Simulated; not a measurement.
**SrAlO, before and after**

The guess for SrAlO was proposed by analogy with related compounds (P4_2/mmc, No. 131). Its size is a guess.

start.cif

```cif
data_structure
_symmetry_space_group_name_H-M 'P 1'
_symmetry_Int_Tables_number 1
_cell_length_a 3.9000
_cell_length_b 3.9000
_cell_length_c 6.9000
_cell_angle_alpha 90.000
_cell_angle_beta 90.000
_cell_angle_gamma 90.000
_cell_volume 104.95
loop_
_atom_site_label
_atom_site_type_symbol
_atom_site_fract_x
_atom_site_fract_y
_atom_site_fract_z
_atom_site_occupancy
Sr1 Sr 0.00000 0.00000 0.75000 1
Sr2 Sr 0.00000 0.00000 0.25000 1
Al1 Al 0.50000 0.50000 0.50000 1
Al2 Al 0.50000 0.50000 0.00000 1
O1 O 0.50000 0.00000 0.50000 1
O2 O 0.00000 0.50000 0.00000 1
```

Computed with DFT PBE, scalar-relativistic, plane waves, PAW. Cutoff 420 eV, Gaussian smearing, Γ-centred meshes. Cell and atoms relax first on a coarse mesh, the cell is then made exact in the group found at 0.06 to 0.08 Å, and last on a converged mesh; the steps can't lower the symmetry of their start. No spin polarisation.

end.cif

```cif
data_structure
_symmetry_space_group_name_H-M 'P 1'
_symmetry_Int_Tables_number 1
_cell_length_a 3.8786
_cell_length_b 3.8786
_cell_length_c 7.5658
_cell_angle_alpha 90.000
_cell_angle_beta 90.000
_cell_angle_gamma 90.000
_cell_volume 113.82
loop_
_atom_site_label
_atom_site_type_symbol
_atom_site_fract_x
_atom_site_fract_y
_atom_site_fract_z
_atom_site_occupancy
Sr1 Sr 0.00000 0.00000 0.75000 1
Sr2 Sr 0.00000 0.00000 0.25000 1
Al1 Al 0.50000 0.50000 0.50000 1
Al2 Al 0.50000 0.50000 0.00000 1
O1 O 0.50000 0.00000 0.50000 1
O2 O 0.00000 0.50000 0.00000 1
```

The symmetry stays P4_2/mmc (No. 131). The volume per atom grows by 8.5 %, from 17.5 to 19.0 Å³. The shortest distance goes from 1.95 Å (Al–O) to 1.94 Å (Al–O). The ratio c/a of the conventional cell changes by a factor of 1.10.

```json
{
 "Volume per atom": "18.97 Å³",
 "Density": "3.81 g/cm³",
 "Formation energy": "−1.51 eV/atom",
 "Gap on the 8×8×4 mesh of the 6-atom cell": "0 eV (a metal)"
}
```

Energies over the elements count from the elements' standard structures at the same level (O₂ as a molecule), with no fitted energy shifts.

The last run used Gaussian smearing of 0.10 eV. A structure relaxed within its symmetry needn't be a true minimum. Another cell of the same search, in Pnma, lies 190 meV/atom lower, so this cell isn't the stable form at this level.

Wall times, where recorded: PBE single point (2 runs, 6 atoms), 6.1 to 7 s each; PBE cell relaxation (3 runs, 6 to 12 atoms), 9.8 s to 5.5 min each. They ran on one thread of Intel Xeon 6975P-C (Granite Rapids). Launch command: `dft run input.yaml --threads 1 --pin off --max-ram 2560MiB --backend cpu --events-out ev --progress --plain --runs-dir out`. Each time covers all that its run computed. The hosts were shared, and the program was a development build.
